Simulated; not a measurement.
# Kick test of a cell of Ta2O5

The structure comes from a generated guess, relaxed at this level; another structure or a mixture of phases may lie lower.

Method: DFT PBE, scalar-relativistic, plane waves, PAW. Plane waves to 420 eV, a k mesh through Γ of 6×6×8 on the computed 7-atom cell and Gaussian smearing (0.02 eV); no spin polarisation.

The cell below (7 atoms, space group P6/mmm (No. 191)) is relaxed within its symmetry.

```
CELL_PARAMETERS angstrom
6.61938 0.00000 0.00000
-3.30969 5.73255 0.00000
0.00000 0.00000 3.90135
ATOMIC_POSITIONS crystal
Ta 0.33333 0.66667 0.50000
Ta 0.66667 0.33333 0.50000
O 0.33333 0.66667 0.00000
O 0.00000 0.50000 0.50000
O 0.50000 0.50000 0.50000
O 0.50000 0.00000 0.50000
O 0.66667 0.33333 0.00000
```

For the test it was strained at random (σ = 1.5 % a component), the atoms were moved at random (σ = 0.15 Å), and all was relaxed again on a coarse 4×3×3 mesh (in the run’s order of axes) with 0.10 eV smearing, with no symmetry imposed.

These runs have no spin–orbit coupling, which can matter for Ta.

Q: What happens?

A: It doesn't return. The energy falls by 5 meV/atom on that mesh, the volume changes by -2.1 %, and the end has space group Amm2 (No. 38) at a loose tolerance. Relaxed again on a 6×6×6 mesh with 0.02 eV smearing, the new structure lies 6 meV/atom below the first (mesh in the axes of the run's cell; the cell below is made exact in the group named). Space group Amm2 (No. 38), orthorhombic, a = 3.663 Å, b = 12.412 Å, c = 5.756 Å. Ta has 4 O at 1.83–1.94 Å and 1 O at 2.06 Å; around O on a site of symmetry m lie 2 Ta at 1.94 Å; around O on a second site of symmetry m lie 1 Ta at 1.83 Å and 1 Ta at 2.06 Å; O on a site of symmetry mm2 has 2 Ta at 1.93 Å.

```
CELL_PARAMETERS angstrom
3.66269 0.00000 0.00000
0.00000 6.20591 2.87823
0.00000 -6.20591 2.87823
ATOMIC_POSITIONS crystal
Ta 0.50000 0.64230 0.34132
Ta 0.50000 0.34132 0.64230
O 0.00000 0.73281 0.46043
O 0.50000 0.99194 0.42852
O 0.50000 0.40922 0.40922
O 0.50000 0.42852 0.99194
O 0.00000 0.46043 0.73281
```

Wall times with 7 atoms in the input, where recorded: PBE single point, 2.6 s; PBE cell relaxation (3 runs), 21 to 72 s each. They ran on one thread of AMD EPYC 7R43 (Zen 3). Launch command: `dft run input.yaml --threads 1 --pin off --max-ram 2560MiB --backend cpu --events-out ev --progress --plain --runs-dir out`. This isn't a like-for-like benchmark. The hosts were shared, and the program was a development build.
